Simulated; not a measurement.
Suppose Hf5H2 takes space group P-3m1 (No. 164), with Hf on 2d, 1a and 2d; H on 2d. This trial cell of Hf5H2 was written down by chemical analogy.

Computed with DFT PBE, scalar-relativistic, plane waves, PAW. Cutoff 420 eV, Γ-centred mesh, Gaussian smearing, no spin polarisation.

The zero of energy is the elements' standard structures at the same level (H₂ as a molecule); no fitted shifts are applied.

Q: Predict the relaxed structure.

A:

Space group P-3m1 (No. 164). a = 3.205 Å, b = 3.205 Å, c = 13.252 Å, α = 90.00°, β = 90.00°, γ = 120.00°
| atom | site | symmetry | x | y | z |
| --- | --- | --- | --- | --- | --- |
| Hf | 2d | 3m. | 0.6667 | 0.3333 | 0.3873 |
| Hf | 1a | -3m. | 0.0000 | 0.0000 | 0.0000 |
| Hf | 2d | 3m. | 0.6667 | 0.3333 | 0.8066 |
| H | 2d | 3m. | 0.6667 | 0.3333 | 0.5447 |

Hf on a site of symmetry 3m is surrounded by 4 H at 2.06–2.09 Å, 9 Hf at 3.17–3.20 Å and 3 Hf at 3.51 Å; around Hf on a site of symmetry -3m lie 12 Hf at 3.16–3.20 Å; around Hf on a second site of symmetry 3m lie 12 Hf at 3.16–3.20 Å and 1 H at 3.47 Å; around H lie 4 Hf at 2.06–2.09 Å, 3 H at 2.20 Å, 6 H at 3.20 Å and 1 Hf at 3.47 Å. Another local minimum with the same sites may exist.

Q: Where does its energy lie, and is it a metal?

A: The formation energy is −0.14 eV/atom and the gap on the 12×12×4 mesh of the 7-atom cell is 0 eV (a metal).

The last run used Gaussian smearing of 0.10 eV. Spin–orbit coupling, which can matter for Hf, is left out. With hydrogen, zero-point motion can shift formation energies by some tens of meV/atom. A later test with randomly moved atoms came back to the same energy, though modes that don't fit the test's cell weren't probed. Another cell of the same search, in P-3m1, lies 20 meV/atom lower, so this cell isn't the stable form at this level.

Timing: 3 of the runs behind this (PBE cell relaxation; inputs of 7 atoms) took 26 s to 2.2 min of wall time each, on one thread of Intel Xeon 6975P-C (Granite Rapids). Launch command: `dft run input.yaml --threads 1 --pin off --max-ram 2560MiB --backend cpu --events-out ev --progress --plain --runs-dir out`. The hosts were shared, and the program was a development build.
